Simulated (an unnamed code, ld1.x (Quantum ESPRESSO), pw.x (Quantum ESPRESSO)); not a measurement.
**Cr (Z = 24): does the TM potential hold in the solid?**

Cr (Z = 24), norm-conserving Troullier–Martins (Kleinman–Bylander form), made with ld1.x (Quantum ESPRESSO) 7.5 (PBE, scalar-relativistic). Core [Ar], reference 3d5 4s1 4p0. Waves: 4s (bound): rc 2.55 bohr; 4p (bound, empty): rc 2.95 bohr; 3d (bound): rc 1.90 bohr. Local part: all-electron potential smoothed inside 2.50 bohr (lloc = -1). Core correction: none.

Atomic tests: cutoffs needed: 70 Ry and 80 Ry (the cutoffs (Ry, on a coarse ladder) from which the occupation-weighted sum of valence levels, in a spherical-Bessel basis at the reference potential, stays within 10 and 1 mRy of its value at 400 Ry); ghost test: no extra level below or beside the all-electron valence levels (s, p, d, f tested) (spherical-Bessel basis up to 400 Ry, 20 bohr box); largest excitation error: -193 meV (all-electron minus pseudo) for 3d3 4s0 4p0, out of 7 test configurations.

Crystal test: bcc Cr in pw.x 7.5, no spin, 16³ k-points, Fermi–Dirac smearing 0.01 Ry, cutoffs 100/400 Ry. The reference is all-electron LAPW (unnamed code) with the same functional, mesh and smearing; V0 and B0 come from Birch–Murnaghan fits to the pressures at five volumes. Errors are pseudo minus all-electron; Δ is the rms difference of the E(V) curves that follow from these fits, minima aligned, over ±6 % about the mean V0. Mesh and smearing are coarse, so the numbers serve the comparison and aren't converged zero-temperature values; the lattice is a test structure that the element need not adopt. Spin polarisation and strong correlation are left out, which matters for this element.

```csv
V (Å³/atom),P all-electron (GPa),P pseudo (GPa)
10.998,14.15,21.29
11.288,6.38,13.67
11.577,-0.44,6.98
11.866,-6.41,1.13
12.156,-11.64,-3.98
```

All-electron: a0 = 2.849 Å (V0 = 11.56 Å³/atom), B0 = 256.7 GPa.

Pseudopotential: mean pressure error (GPa): +7.41; a0 (Å): 2.879; a0 error (%): +1.06; B0 error (%): -14.7; Δ (meV/atom): 19.1. The largest radius (2.95 bohr) exceeds half the bond length (2.33 bohr), so the spheres overlap, which is one possible source of error among others. This is a poor potential for the solid.

Question: At the middle volume, how do free energy and pressure move when the wave cutoff is lowered (ecutrho kept at four times it)?

Answer:

```tsv
cutoff (Ry)	shift of F (meV/atom)	shift of P (GPa)
45	+3500.5	-226.47
60	+213.7	-24.72
80	+2.4	+0.06
```

The run at the middle volume (145 k-points, 10 iterations) took about 19 s on one core of a shared host (Neoverse-V2, 48 threads, 185 GiB, load 27).
